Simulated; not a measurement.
Runs of the program on PtS. It takes space group P-6m2 (No. 187, hexagonal). Conventional cell: a = 3.529 Å, b = 3.529 Å, c = 3.444 Å, α = 90.00°, β = 90.00°, γ = 120.00°. Around Pt (site symmetry -6m2) lie 6 S at 2.67 Å. S (site symmetry -6m2) is surrounded by 6 Pt at 2.67 Å. The cell comes from a database or a generator and needn't be the stable form of this composition.

```tsv
level	screening (1/Å)	share of exact exchange	gap on the mesh (eV)	pressure (GPa)
HSE06 form with a typed share of exact exchange	0.2	0.25	none	-16.0
HSE06 form with a typed share of exact exchange	0.2	0.4	none	-18.3
HSE06 form with a typed share of exact exchange	0.2	0.3	none	(b)
PBE0	-	-	none	(a)
HSE06 form with a typed share of exact exchange	0.2	0.2	none	-15.2
HSE06 form with a typed share of exact exchange	0.2	0.1	none	-13.5
HSE06 form with a typed share of exact exchange	0.2	0.05	none	-12.6
HSE06 form with a typed share of exact exchange	0.2	0.15	none	-14.4
```

Alike in all rows: task single point; potentials or basis built-in PAW; no spin polarisation; cell as given; k mesh 5 × 5 × 4; cutoff (eV) 420; smearing fermi-dirac 0.05 eV; the mesh is coarse, so values aren't converged.

**Question.** Fill in the values left out.

**Answer.** (a) -16.1; (b) -16.8.

Caveats: all runs use coarse meshes; the PAW data sets come from PBE, with cores solved anew for the run's functional, which leaves a small shift of forces and pressure; the thresholds are loose for stress; so large a pressure means that the cell lies far from this level's equilibrium, or that cutoff or potentials fall short (some runs).

A k mesh can miss the band edges, and the runs leave out spin-orbit coupling on Pt.

A gap of «none» marks a metal or a gap under the smearing width.

Run times: 8 timed runs behind this (inputs of 2 atoms) took 15 to 19 s of wall time each (median 16 s), on 2 threads of Intel Xeon Platinum 8375C (Ice Lake). Among them: PBE0 single point, 18 s. Launch command: `dft run input.yaml --threads 2 --pin off --max-ram 5632MiB --backend cpu --events-out ev --progress --plain --runs-dir out`. The hosts were shared, so the times are rough. The program was a development build.
